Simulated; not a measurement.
Computed with an electronic-structure code, DFT PBE, scalar-relativistic, plane waves, PAW. All cells share a 420 eV cutoff and Γ-centred k meshes spaced about 0.3 Å⁻¹ or finer (0.25 for metals, 2π included). No spin polarisation.

This relaxed Ga3Bi2N3 cell comes from a structure search over trial cells.

```yaml
crystal:
  lattice:
    - [5.56742, 0.00000, 0.00000]
    - [-2.78371, 4.82153, 0.00000]
    - [0.00000, 0.00000, 10.82750]
  atoms:
    - { symbol: Ga, position: [0.33334, 0.00000, 0.19687] }
    - { symbol: Ga, position: [0.00000, 0.33334, 0.19687] }
    - { symbol: Ga, position: [0.66666, 0.66666, 0.19687] }
    - { symbol: Bi, position: [0.00000, 0.00000, 0.81943] }
    - { symbol: Bi, position: [0.00000, 0.00000, 0.57426] }
    - { symbol: N, position: [0.33333, 0.66667, 0.19687] }
    - { symbol: N, position: [0.66667, 0.33333, 0.19687] }
    - { symbol: N, position: [0.00000, 0.00000, 0.19686] }
```

Wave vectors count in units of this cell's reciprocal vectors.

Question: Is it a true minimum?

Answer: No. The phonons on a 2×2×1 q mesh of the computed 8-atom cell go imaginary, to 22i cm⁻¹ at q = (0.00, -0.50, 0.00). With atoms moved at random and symmetry off, it falls by 145 meV/atom into P-62m (No. 189). Conventional cell: a = 5.538 Å, c = 7.312 Å. Ga is surrounded by 3 N at 1.84–1.85 Å, 6 Ga at 3.19–3.20 Å, 3 N at 3.69–3.70 Å and 4 Bi at 4.10 Å; Bi is surrounded by 3 Bi at 3.20 Å, 2 N at 3.66 Å and 6 Ga at 4.10 Å; around N on a site of symmetry -62m lie 3 Ga at 1.84 Å; around N on a site of symmetry -6 lie 3 Ga at 1.85 Å, 6 N at 3.20 Å and 2 Bi at 3.66 Å.

```cif
data_structure
_symmetry_space_group_name_H-M 'P-62m'
_symmetry_Int_Tables_number 189
_cell_length_a 5.5381
_cell_length_b 5.5381
_cell_length_c 7.3116
_cell_angle_alpha 90.000
_cell_angle_beta 90.000
_cell_angle_gamma 120.000
_cell_volume 194.21
loop_
_atom_site_label
_atom_site_type_symbol
_atom_site_symmetry_multiplicity
_atom_site_Wyckoff_symbol
_atom_site_fract_x
_atom_site_fract_y
_atom_site_fract_z
_atom_site_occupancy
Ga1 Ga 3 g 0.00000 0.66780 0.50000 1
Bi1 Bi 2 c 0.66667 0.33333 0.00000 1
N1 N 1 b 0.00000 0.00000 0.50000 1
N2 N 2 d 0.33333 0.66667 0.50000 1
```

No dispersion correction is applied, so the spacing and binding between layers, chains or molecules are poorly described. These runs have no spin–orbit coupling, which can matter for Bi.

Wall time of the runs, where recorded: PBE cell relaxation (2 runs, 8 atoms), 66 s to 2.4 min each on 1 to 4 threads; PBE phonon run, 26 min on 3 threads. They ran on Arm Neoverse V2. Launch command of the longest: `dft run input.yaml --threads 3 --pin off --max-ram 7680MiB --backend cpu --events-out ev --progress --plain --runs-dir out`. This isn't a like-for-like benchmark. The hosts were shared, so the times are rough. The program was a development build.
